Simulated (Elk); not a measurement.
# Re (fcc type) with the speed of light scaled

```xyz
1
Lattice="0.0000 1.9278 1.9278 1.9278 0.0000 1.9278 1.9278 1.9278 0.0000" Properties=species:S:1:pos:R:3 pbc="T T T"
Re    0.0000    0.0000    0.0000
```

This is a prototype cell at a chosen volume, and whether it is the ground state is a separate question.

Level of theory: DFT with LDA, scalar-relativistic, in Elk 11.2.3 (with local patches); a Γ-centred 17×17×17 k mesh, Fermi–Dirac smearing of 0.082 eV, R·Kmax = 7.5, lmax = 8, sphere radii Re 2.38 bohr, no spin polarisation. all-electron APW+lo with Dirac cores.

Spin–orbit coupling is left out of the bands (the Dirac cores keep it), which matters for the heavy atoms. Elk's basis wasn't converged run by run.

The speed of light is multiplied by the factor in the first column at a fixed cell: 100 is the non-relativistic limit, and factors under 1 make relativity stronger than in nature. Core levels are depths below the Fermi level (valence top where gapped); d and s states are counted within 12 eV under the Fermi level. The bcc partner has the same volume and radius and a 18×18×18 mesh; energies are extrapolated to zero smearing.

```
c/c0  N(EF), interpolated DOS (states/eV/atom)  Re 4s (eV)  Re 4p splitting (eV)  centre of filled d (eV)  filled s in the sphere (e)  E(fcc) − E(bcc) (meV/atom)  sphere electrons − Z, Re
0.85                                      0.75       642.9                112.61                    -3.16                        0.47                      -293.0                         ?
   1                                         ?       592.6                 73.11                    -3.12                        0.41                      -271.5                    -2.136
1.15                                      0.86       564.9                 51.92                    -3.08                        0.37                      -262.1                    -2.114
 1.5                                      0.92       533.5                 28.30                    -3.05                        0.34                      -251.8                    -2.081
 100                                      1.01       494.9                  0.01                    -3.01                        0.29                           ?                    -2.029
```

Task: Fill in "N(EF), interpolated DOS (states/eV/atom)" for the row "1".

Result: 0.81.

Task: Fill in "E(fcc) − E(bcc) (meV/atom)" for the row "100".

Result: -251.9.

Task: Fill in "sphere electrons − Z, Re" for the row "0.85".

Result: -2.165.

Task: How does the Re 4p splitting scale with c?

Result: From c/c0 = 0.85 to 1.5 it falls from 112.61 to 28.30 eV, a power of c^-2.43. First-order theory gives c^−2; the excess comes from higher orders in (Z/c)², which pull the p1/2 state in.

Time and hardware: 10 timed runs behind this needed 33 to 40 s of wall time each (median 37 s), on one thread of Arm Neoverse V1. Launch command: `OMP_NUM_THREADS=1 elk`. The hosts were shared with other jobs.
